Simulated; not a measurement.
# What a trial cell of SrTl relaxes into

Level of theory: DFT PBE, scalar-relativistic, plane waves, PAW. Cutoff 420 eV, Γ-centred k mesh, Gaussian smearing, no spin polarisation in the final step.

SrTl was placed on the FeB structure type (Pnma, No. 62), with Sr in place of Fe, Tl in place of B, at a guessed volume.

```yaml
crystal:
  lattice:
    - [8.78957, 0.00000, 0.00000]
    - [0.00000, 4.71230, 0.00000]
    - [0.00000, 0.00000, 6.48301]
  atoms:
    - { symbol: Sr, position: [0.18000, 0.25000, 0.12500] }
    - { symbol: Sr, position: [0.82000, 0.75000, 0.87500] }
    - { symbol: Sr, position: [0.32000, 0.75000, 0.62500] }
    - { symbol: Sr, position: [0.68000, 0.25000, 0.37500] }
    - { symbol: Tl, position: [0.03600, 0.25000, 0.61000] }
    - { symbol: Tl, position: [0.96400, 0.75000, 0.39000] }
    - { symbol: Tl, position: [0.46400, 0.75000, 0.11000] }
    - { symbol: Tl, position: [0.53600, 0.25000, 0.89000] }
```

Cell and atoms relax at zero pressure; the relaxation can't lower the symmetry of the start. After a coarse first stage the cell is made exact in the group found at 0.06 Å.

Energies over the elements count from the elements' standard structures at the same level, with no empirical corrections.

Task: Describe the relaxed structure.

Result: It keeps Pnma (No. 62). The result has the FeB (Sr on Fe sites) structure. Conventional cell: a = 8.283 Å, b = 5.323 Å, c = 6.649 Å. Sr has 7 Tl at 3.47–3.61 Å; Tl has 2 Tl at 3.43 Å, 7 Sr at 3.47–3.61 Å and 2 Tl at 4.32 Å.

Space group Pnma (No. 62). a = 8.283 Å, b = 5.323 Å, c = 6.649 Å, α = 90.00°, β = 90.00°, γ = 90.00°
```json
{"atom": "Sr", "site": "4c", "symmetry": ".m.", "x": "0.1862", "y": "0.2500", "z": "0.1492"}
{"atom": "Tl", "site": "4c", "symmetry": ".m.", "x": "0.0327", "y": "0.2500", "z": "0.6578"}
```

Task: What are its volume, energy, density and gap?

Result: The volume per atom is 36.65 Å³. The density is 6.61 g/cm³, the energy over the elements is -0.40 eV/atom and the gap on the 6×8×6 mesh is 0 eV (a metal).

The final run used a 6×8×6 mesh on its 8-atom cell and 0.10 eV smearing. The k mesh leaves about 4 meV/atom of noise in metals. Spin–orbit coupling is left out. A structure relaxed within its symmetry needn't be a true minimum. The steps took roughly 4 core-minutes in all.